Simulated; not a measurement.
# RuN: the cost of one run

Method: DFT LDA+U (U_eff = 2 eV on Ru d), plane waves, PAW.

## (1) Starting point

Symmetry: Fm-3m, No. 225, cubic system. The conventional cell has a = 4.510 Å, b = 4.510 Å, c = 4.510 Å, α = 90.00°, β = 90.00°, γ = 90.00°. Ru (site symmetry m-3m) has 6 N at 2.25 Å in its first shell of neighbours. N (site symmetry m-3m) has 6 Ru at 2.25 Å in its first shell of neighbours.

As a file:

```
Ru N
1.0
     0.00000    2.25483    2.25483
     2.25483    0.00000    2.25483
     2.25483    2.25483    0.00000
Ru N
1 1
Direct
  0.50000 0.50000 0.50000
  0.00000 0.00000 0.00000
```

An earlier series on this cell reached its lowest free state from «ferromagnetic start, free, natural orbitals of the symmetric run filled by rank», perhaps among other starts.

## (2) Ferromagnetic start, free, default search

input.yaml

```yaml
crystal:
  lattice:
    - [0.0, 2.25483487, 2.25483487]
    - [2.25483487, 0.0, 2.25483487]
    - [2.25483487, 2.25483487, 0.0]
  atoms:
    - { symbol: Ru, position: [0.5, 0.5, 0.5], spin: 5.0 }
    - { symbol: "N", position: [0.0, 0.0, 0.0] }
basis:
  ecutwfc: 420
  ecutrho_ratio: 4
kpoints:
  mp_grid: { grid: [7, 7, 7] }
hamiltonian:
  xc: lda
  hubbard: { sites: [{ site: 0, l: d, u_eff: 2.0 }] }
scf:
  occupations: { method: gaussian, width: 0.05 }
output:
  forces: true
  stress: true
  eigenvalues: true
  populations: true
  hubbard: { sites: [{ site: 0, l: d }] }
magnetization:
  spin_polarized: true
```

On the command line:

```
dft run input.yaml --threads 2 --pin off --max-ram 3072MiB --backend cpu --events-out ev --progress --plain --runs-dir out
```

What time and memory should one allow on 2 threads of AMD EPYC 9R45 (Zen 5), shared host?

About 11 s, with a peak of 0.55 GiB.
